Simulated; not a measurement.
Below is a relaxed structure of Cu2O. It comes from a database structure that was distorted and then relaxed.

Computed with an electronic-structure code, DFT PBE, scalar-relativistic, plane waves, PAW. Cutoff 420 eV, Γ-centred mesh, Gaussian smearing, no spin polarisation.

```xyz
6
Lattice="4.2986 0.0000 0.0000 0.0000 4.2986 0.0000 0.0000 0.0000 4.2986" Properties=species:S:1:pos:R:3 pbc="T T T"
Cu    1.0746    3.2239    3.2239
Cu    3.2239    1.0746    3.2239
Cu    1.0746    1.0746    1.0746
Cu    3.2239    3.2239    1.0746
O     2.1493    2.1493    2.1493
O     0.0000    0.0000    0.0000
```

Energies over the elements count from the elements' standard structures at the same level (O₂ as a molecule), with no fitted energy shifts.

(1) What space group does it have?

(2) What is its formation energy per atom?

(3) Is it a metal?

Answers

(1) Pn-3m (No. 224), the cuprite type. Conventional cell: a = 4.299 Å. Cu is surrounded by 2 O at 1.86 Å; around O lie 4 Cu at 1.86 Å.

(2) −0.392 eV/atom. It lies below the elements, which doesn't yet make it stable against other compounds or structures.

(3) No, the gap on the 12×12×12 mesh is 0.47 eV.

The last run used a 12×12×12 mesh for its 6-atom cell and Gaussian smearing of 0.02 eV. The end has R-3m (No. 166) at a tolerance of 0.01 Å; the cell shown is made exact in the group found at 0.02 Å. Kohn–Sham gaps at this level usually fall short of measured ones. No Hubbard U is applied to the 3d shell of Cu. A structure relaxed within its symmetry needn't be a true minimum.

Wall times with 6 atoms in the input, where recorded: PBE single point, 34 s; PBE cell relaxation (2 runs), 3.4 to 4.2 min each. They ran on one thread of Arm Neoverse V1. Launch command: `dft run input.yaml --threads 1 --pin off --max-ram 2560MiB --backend cpu --events-out ev --progress --plain --runs-dir out`. The times give a sense of scale, and aren't a controlled comparison. The hosts were shared, and the program was a development build.
